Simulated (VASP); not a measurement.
# Pd: saddle point by the improved dimer method

Pd, defect, 15 atoms in the cell. PBE, improved dimer method; PAW potentials Pd (PBE set).

Path: a Pd atom hops into a neighbouring Pd vacancy; Atoms free in the vibrations (from 0): 0, 1, 2, 3, 8.

## Input

INCAR.step1:
```
SYSTEM = Pd
  PREC = Accurate
  ENCUT = 250
  EDIFF = 1E-7
  ISMEAR = 1
  SIGMA = 0.1
  LREAL = .False.
  LASPH = .True.
  NELM = 100
  ALGO = Normal
  LWAVE = .False.
  LCHARG = .False.
  ISYM = 0
  KPAR = 8
  IBRION = 2
  NSW = 100
  ISIF = 2
  EDIFFG = -0.005
  POTIM = 0.5
```

INCAR.step2, as INCAR.step1 but for:
```
- EDIFF = 1E-7
- EDIFFG = -0.005
+ EDIFF = 1E-6
+ EDIFFG = -0.02
```

INCAR.step3, as INCAR.step2 but for:
```
- IBRION = 2
- NSW = 100
- ISIF = 2
- POTIM = 0.5
+ IBRION = 44
+ NSW = 300
```

INCAR.step4, as INCAR.step3 but for:
```
- EDIFF = 1E-6
- IBRION = 44
- NSW = 300
- EDIFFG = -0.02
+ EDIFF = 1E-7
+ IBRION = 5
+ NFREE = 2
+ POTIM = 0.015
+ NSW = 1
```

KPOINTS:
```
k-points
0
Gamma
  3 3 3
```

POSCAR.step1:
```
Pd
1.0
    6.2891240000      0.0000000000      0.0000000000
    0.0000000000      6.2891240000      0.0000000000
    0.0000000000      0.0000000000      6.2891240000
Pd
15
Direct
    0.5000000000      0.0000000000      0.0000000000
    0.0000000000      0.5000000000      0.0000000000
    0.0000000000      0.0000000000      0.5000000000
    0.2500000000      0.2500000000      0.2500000000
    0.5000000000      0.5000000000      0.0000000000
    0.5000000000      0.0000000000      0.5000000000
    0.7500000000      0.2500000000      0.2500000000
    0.0000000000      0.5000000000      0.5000000000
    0.2500000000      0.7500000000      0.2500000000
    0.2500000000      0.2500000000      0.7500000000
    0.5000000000      0.5000000000      0.5000000000
    0.7500000000      0.7500000000      0.2500000000
    0.7500000000      0.2500000000      0.7500000000
    0.2500000000      0.7500000000      0.7500000000
    0.7500000000      0.7500000000      0.7500000000
```

POSCAR.step2:
```
Pd
1.0
    6.2891240000      0.0000000000      0.0000000000
    0.0000000000      6.2891240000      0.0000000000
    0.0000000000      0.0000000000      6.2891240000
Pd
15
Direct
    0.5000000000      0.0000000000      0.0000000000
    0.0000000000      0.5000000000      0.0000000000
    0.0000000000      0.0000000000      0.5000000000
    0.0000000000      0.0000000000      0.0000000000
    0.5000000000      0.5000000000      0.0000000000
    0.5000000000      0.0000000000      0.5000000000
    0.7500000000      0.2500000000      0.2500000000
    0.0000000000      0.5000000000      0.5000000000
    0.2500000000      0.7500000000      0.2500000000
    0.2500000000      0.2500000000      0.7500000000
    0.5000000000      0.5000000000      0.5000000000
    0.7500000000      0.7500000000      0.2500000000
    0.7500000000      0.2500000000      0.7500000000
    0.2500000000      0.7500000000      0.7500000000
    0.7500000000      0.7500000000      0.7500000000
```

POSCAR.step3:
```
Pd                                      
1.0
    6.2891240000      0.0000000000      0.0000000000
    0.0000000000      6.2891240000      0.0000000000
    0.0000000000      0.0000000000      6.2891240000
Pd
15
Direct
    0.5122361894      1.0027942071      1.0122484715
    0.0091174693      0.5043050451      1.0102358539
    0.0044955710      1.0101826349      0.5029970075
    0.1437408668      0.1338893183      0.1320502280
    0.5048525589      0.5036207375      1.0075633392
    0.5044996895      1.0124558148      0.5049848366
    0.7641300081      0.2549485777      0.2556610154
    0.0158344347      0.5074807505      0.5041436080
    0.2550013763      0.7628013680      0.2617370407
    0.2547257454      0.2548089907      0.7642700686
    0.5029253349      0.5048180143      0.5085522598
    0.7629301864      0.7613733149      0.2577147487
    0.7520902960      0.2588322664      0.7580305200
    0.2502757270      0.7619617020      0.7633108055
    0.7596704065      0.7576588908      0.7611655664

    0.0286814717      0.0545209449      0.0545054968
    0.0545241642      0.0286776567      0.0545185328
    0.0545054700      0.0545147827      0.0286956185
   -0.5557265589     -0.5557336850     -0.5557336966
    0.0286877823      0.0286800580      0.0545048768
    0.0286648512      0.0545272676      0.0286704948
    0.0278800405      0.0553265670      0.0553251167
    0.0545031090      0.0286904884      0.0287046439
    0.0553241758      0.0278628079      0.0553289542
    0.0553230662      0.0553284074      0.0278670580
    0.0286739862      0.0286831208      0.0286818544
    0.0278776983      0.0278644609      0.0553296678
    0.0278796961      0.0553300037      0.0278690572
    0.0553219281      0.0278636090      0.0278656063
    0.0278791196      0.0278635099      0.0278667185
```

POSCAR.step4:
```
Pd
1.0
    6.2891240000      0.0000000000      0.0000000000
    0.0000000000      6.2891240000      0.0000000000
    0.0000000000      0.0000000000      6.2891240000
Pd
15
Selective dynamics
Direct
    0.5160075064      0.0070647362      0.0095593485  T T T
    0.0087651673      0.5148841243      0.0076406172  T T T
    0.0071179971      0.0085500297      0.5159336627  T T T
    0.1333248226      0.1331419059      0.1339538157  T T T
    0.5007324006      0.5021724495      0.0096006670  F F F
    0.5022614619      0.0083052071      0.5012649630  F F F
    0.7508961570      0.2590710140      0.2583533175  F F F
    0.0101679542      0.5000889331      0.5025911755  F F F
    0.2570831011      0.7510997257      0.2588659177  T T T
    0.2591742283      0.2563357560      0.7518614724  F F F
    0.5023273621      0.5035283117      0.5039134494  F F F
    0.7654101937      0.7629403112      0.2581768241  F F F
    0.7638185549      0.2574400216      0.7653201146  F F F
    0.2569047077      0.7657774092      0.7651922565  F F F
    0.7625342454      0.7615316979      0.7624377680  F F F
```

POSCAR.step5:
```
Pd
1.0
    6.2891240000      0.0000000000      0.0000000000
    0.0000000000      6.2891240000      0.0000000000
    0.0000000000      0.0000000000      6.2891240000
Pd
15
Selective dynamics
Direct
    0.5000001802      0.9999993985      0.9999999115  T T T
    0.0000003232      0.4999995798      0.9999998947  T T T
    0.0000003536      0.9999993745      0.4999999352  T T T
    0.2445009030      0.2445002076      0.2445005407  T T T
    0.5000001185      0.4999997739      0.9999999737  F F F
    0.5000001061      0.9999998555      0.4999999619  F F F
    0.7554990988      0.2445005171      0.2445007083  F F F
    0.0000000921      0.4999997615      0.4999999440  F F F
    0.2444998503      0.7555007525      0.2444993524  T T T
    0.2445004145      0.2444997114      0.7555000713  F F F
    0.5000001633      0.4999996850      0.4999999306  F F F
    0.7554999411      0.7555002569      0.2444996833  F F F
    0.7554990370      0.2445002771      0.7554993325  F F F
    0.2444995729      0.7555007230      0.7555007517  F F F
    0.7554998455      0.7555001257      0.7555000083  F F F
```

Commands (each step's output is kept before the next begins):
```
cat potpaw_PBE.64/Pd/POTCAR > POTCAR
cp INCAR.step1 INCAR
cp POSCAR.step1 POSCAR
mpirun -np 8 vasp_std > vasp.out
cp INCAR.step2 INCAR
cp POSCAR.step2 POSCAR
mpirun -np 8 vasp_std > vasp.out
# the block under the positions in POSCAR is the starting axis: the straight line between the two relaxed ends
cp INCAR.step3 INCAR
cp POSCAR.step3 POSCAR
mpirun -np 8 vasp_std > vasp.out
# POSCAR: the saddle point
cp INCAR.step4 INCAR
cp POSCAR.step4 POSCAR
mpirun -np 8 vasp_std > vasp.out
# POSCAR: the relaxed minimum
cp POSCAR.step5 POSCAR
mpirun -np 8 vasp_std > vasp.out
```

## Result

- Barrier (eV): 0.575
- Barrier with zero-point energies (eV): 0.576
- Imaginary frequency (cm⁻¹): 67
- Imaginary modes at the saddle: 1
- Attempt frequency (THz): 1.1
- Force evaluations of the dimer: 32
- Largest force left (eV/Å): 0.0171

Vibrations (cm⁻¹; a negative value is imaginary):

| Mode | Minimum | Saddle |
|---|---|---|
| 1 | 174 | 202 |
| 2 | 169 | 191 |
| 3 | 164 | 172 |
| 4 | 158 | 153 |
| 5 | 149 | 151 |
| 6 | 146 | 145 |
| 7 | 143 | 138 |
| 8 | 138 | 136 |
| 9 | 138 | 132 |
| 10 | 105 | 130 |
| 11 | 104 | 115 |
| 12 | 92 | 102 |
| 13 | 91 | 101 |
| 14 | 88 | 99 |
| 15 | 85 | -67 |

Harmonic rate, classical:

| Temperature (K) | Jumps per second |
|---|---|
| 300 | 2.4e+02 |
| 600 | 1.6e+07 |
| 900 | 6.6e+08 |

The cell is Pd (16 atoms) with one Pd atom missing.

The host is body-centred Pd, which isn't the element's stable structure.

Limits: the cell holds 15 atoms, so the vacancy or interstitial meets its own images and the barrier isn't that of a lone defect; the attempt frequency counts five atoms alone, the hopping one and four around it, while all others are held.

VASP 6.6.1 took 735 s on 8 cores (Intel Xeon 6975P-C (Granite Rapids)), a shared host.
